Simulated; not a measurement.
# Relaxing Na₃Hg

Method: DFT PBE, scalar-relativistic, plane waves, PAW. Cutoff 420 eV, Γ-centred k mesh, Gaussian smearing, no spin polarisation in the final step.

The start puts Na₃Hg on the A15 structure type (Pm-3n, No. 223), with Hg in place of Si, Na in place of Cr, at a guessed volume.

```
Na Hg
1.0
     6.13213    0.00000    0.00000
     0.00000    6.13213    0.00000
     0.00000    0.00000    6.13213
Na Hg
6 2
Direct
  0.00000 0.50000 0.25000
  0.00000 0.50000 0.75000
  0.25000 0.00000 0.50000
  0.75000 0.00000 0.50000
  0.50000 0.75000 0.00000
  0.50000 0.25000 0.00000
  0.00000 0.00000 0.00000
  0.50000 0.50000 0.50000
```

Cell and atoms relax at zero pressure; the relaxation can't lower the symmetry of the start.

Formation energies are uncorrected and refer to the elements' standard structures at the same level.

(1) What does it relax into?

(2) What are its volume, energy, density and gap?

Results:

(1) It keeps Pm-3n (No. 223). The result has the A15 structure. Conventional cell: a = 6.166 Å. Na is coordinated by 2 Na at 3.08 Å, 4 Hg at 3.45 Å and 8 Na at 3.78 Å; around Hg lie 12 Na at 3.45 Å.

Space group Pm-3n (No. 223). a = 6.166 Å, b = 6.166 Å, c = 6.166 Å, α = 90.00°, β = 90.00°, γ = 90.00°
```json
{"atom": "Na", "site": "6c", "symmetry": "-4m.2", "x": "0.0000", "y": "0.5000", "z": "0.2500"}
{"atom": "Hg", "site": "2a", "symmetry": "m-3.", "x": "0.0000", "y": "0.0000", "z": "0.0000"}
```

(2) The volume per atom is 29.30 Å³ and the density is 3.82 g/cm³. The energy over the elements is -0.14 eV/atom. The gap on the 6×6×6 mesh is 0 eV (a metal).

The final run used a 6×6×6 mesh on its 8-atom cell and 0.10 eV smearing. For metals, differences of a few meV/atom aren't resolved. Spin–orbit coupling is left out. Symmetry constrained the relaxation, so the result can be a saddle point. The steps took about 70 core-seconds in all.

Cost: 2 runs of about 1.2 core-minutes in all, on Arm Neoverse V1 (shared hosts).